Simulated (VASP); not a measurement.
Wanted: the native input for a VASP 6.6.1 run.

```yaml
Task: single point
Functional: HSE06
Potentials_or_basis: VASP PAW PBE potentials, release 64 (N)
Cutoff: 520 eV
k_mesh: 1 × 1 × 1
Occupations: gaussian, width 0.01 eV
Spin: no spin polarisation
Grid_for_exact_exchange_PRECFOCK: Fast
Screening_parameter: 0.2 1/A
Further_INCAR_settings: ALGO = Normal; EDIFF = 1e-06; NBANDS = 12
```

The system is N2, in a box.

```
N
1.0
     9.00000    0.00000    0.00000
     0.00000    9.60000    0.00000
     0.00000    0.00000   10.20000
N
2
Direct
  0.50000 0.50000 0.55457
  0.50000 0.50000 0.44543
```

One way to write it, as run:

POSCAR

```
N                                       
1.0
    9.0000000000      0.0000000000      0.0000000000
    0.0000000000      9.6000000000      0.0000000000
    0.0000000000      0.0000000000     10.2000000000
  N             
     2
Direct
     0.5000000000000000    0.5000000000000000    0.5545716211572659
     0.5000000000000000    0.5000000000000000    0.4454283788427342
```

INCAR.step1

```
  PREC = Accurate
  ENCUT = 520
  EDIFF = 1E-5
  ISMEAR = 0
  SIGMA = 0.01
  LREAL = False
  LASPH = True
  NELM = 60
  ALGO = Normal
  ISIF = 2
  LWAVE = True
  LCHARG = False
  NBANDS = 12
  GGA = PE
```

INCAR.step2

```
  PREC = Accurate
  ENCUT = 520
  EDIFF = 1E-6
  ISMEAR = 0
  SIGMA = 0.01
  LREAL = False
  LASPH = True
  NELM = 60
  ALGO = Normal
  ISIF = 2
  LWAVE = False
  LCHARG = False
  GGA = PE
  LHFCALC = True
  HFSCREEN = 0.2
  PRECFOCK = Fast
  NBANDS = 12
  ISTART = 1
```

KPOINTS

```
Automatic mesh
0
Gamma
  1 1 1
```

Potentials or basis: VASP PAW PBE potentials, release 64 (N).

Run with:

```bash
$ cat potpaw_PBE.64/N/POTCAR > POTCAR
$ cp INCAR.step1 INCAR
$ mpirun -np 1 vasp_gam > vasp.out
$ cp INCAR.step2 INCAR
$ mpirun -np 1 vasp_gam > vasp.out
```

Results of the run:

| Property | Result |
| --- | --- |
| Largest force | 1.706 eV/Å |
| Gap between the frontier levels | 10.53 eV |

Caveat: the standard files for N, O and F lose accuracy on very short bonds; the PAW data sets were made with another functional, which shifts forces and pressure a little.

It took 75 s on 1 thread of Intel(R) Xeon(R) Platinum 8488C (Sapphire Rapids), on a shared host, peak memory 0.84 GiB.
